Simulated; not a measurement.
# AgI (F-43m) at 2 levels of theory

One geometry, relaxed with PBE; plane waves with PAW potentials, scalar-relativistic. No spin polarisation. Gaps are the least over mesh and band path; pressure is positive in compression.

```cif
data_structure
_symmetry_space_group_name_H-M 'F-43m'
_symmetry_Int_Tables_number 216
_cell_length_a 6.6251
_cell_length_b 6.6251
_cell_length_c 6.6251
_cell_angle_alpha 90.000
_cell_angle_beta 90.000
_cell_angle_gamma 90.000
_cell_volume 290.79
loop_
_atom_site_label
_atom_site_type_symbol
_atom_site_symmetry_multiplicity
_atom_site_Wyckoff_symbol
_atom_site_fract_x
_atom_site_fract_y
_atom_site_fract_z
_atom_site_occupancy
Ag1 Ag 4 a 0.00000 0.00000 0.00000 1
I1 I 4 c 0.25000 0.25000 0.25000 1
```

```json
{"level": "PBE", "cutoff (eV)": "420", "k mesh": "8×8×8", "gap (eV)": "1.34", "pressure (GPa)": "0.0"}
```

Problem. What comes out on the same cell with PBEsol?

Solution.
| level | cutoff (eV) | k mesh | gap (eV) | pressure (GPa) |
| --- | --- | --- | --- | --- |
| PBEsol | 420 | 8×8×8 | 1.21 | -2.2 |

Spin-orbit coupling matters for the bands of heavy elements and is left out.

The cell was reached from a generator's guess, though it ends in a space group that the Crystallography Open Database lists for this formula.

Wall times with 2 atoms in the input, where recorded: PBEsol single point, 83 s; PBE single point, 83 s; PBE cell relaxation, 95 s. They ran on one thread of Arm Neoverse V1. Launch command: `dft run input.yaml --threads 1 --pin off --max-ram 2560MiB --backend cpu --events-out ev --progress --plain --runs-dir out`. Each time covers all that its run computed. The hosts were shared, and the program was a development build.
